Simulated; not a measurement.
# ZrCl: the cost of one run

Program: an electronic-structure code. Level of theory: DFT LDA, scalar-relativistic. These are calculated values, not measurements.

**1. The starting structure**

Symmetry: R-3m, No. 166, trigonal system. The conventional cell has a = 3.410 Å, b = 3.410 Å, c = 26.660 Å, α = 90.00°, β = 90.00°, γ = 120.00°. Zr (site symmetry 3m) has 3 Zr at 2.87 Å and 3 Cl at 3.11 Å as nearest neighbours. Cl (site symmetry 3m) has 3 Cl at 2.80 Å and 3 Zr at 3.11 Å as nearest neighbours.

Coordinates:

```xyz
4
Lattice="1.7050 0.9844 8.8867 -1.7050 0.9844 8.8867 0.0000 -1.9688 8.8867" Properties=species:S:1:pos:R:3 pbc="T T T"
Zr    0.0000    0.0000    3.4018
Zr    0.0000    0.0000   23.2582
Cl    0.0000    0.0000    9.8855
Cl    0.0000    0.0000   16.7745
```

Atoms are numbered in the order of the input: Zr1, Zr2, Cl3, Cl4.

**2. The deformed structure**

Space group R-3m before, R-3m after.

**3. All-electron LAPW**

input.yaml reads:

```yaml
crystal:
  lattice:
    - [1.6708985939, 0.964693753, 8.88667]
    - [-1.6708985939, 0.964693753, 8.88667]
    - [0.0, -1.929387506, 8.88667]
  atoms:
    - { symbol: Zr, position: [0.1276, 0.1276, 0.1276] }
    - { symbol: Zr, position: [0.8724, 0.8724, 0.8724] }
    - { symbol: Cl, position: [0.3708, 0.3708, 0.3708] }
    - { symbol: Cl, position: [0.6292, 0.6292, 0.6292] }
kpoints:
  mp_grid: { grid: [9, 9, 9] }
  band_path:
    path:
      - [0.0, 0.0, 0.0]
      - [0.5, 0.5, 0.5]
      - [0.825477187, 0.174522813, 0.5]
      - [0.5, -0.174522813, 0.174522813]
      - [0.5, 0.0, 0.0]
      - [0.0, 0.0, 0.0]
      - [0.3372614065, -0.3372614065, 0.0]
      - [0.6627385935, 0.0, 0.3372614065]
      - [0.5, 0.0, 0.5]
    npoints: 5
scf:
  occupations: { method: fermi_dirac, width: 0.02 }
hamiltonian:
  xc: lda
  pseudopotentials: { kind: all_electron, lapw: { basis_error: 0.0005 } }
output:
  forces: true
  stress: true
  eigenvalues: true
```

The run is started by

```console
$ dft run input.yaml --threads 1 --pin off --max-ram 4096MiB --backend cpu --events-out ev --progress --plain --runs-dir out
```

**Question.** How long does this run take on 1 thread of Arm Neoverse V1, shared host, and how much memory does it need?

About 1.9 min, with a peak of 0.72 GiB.
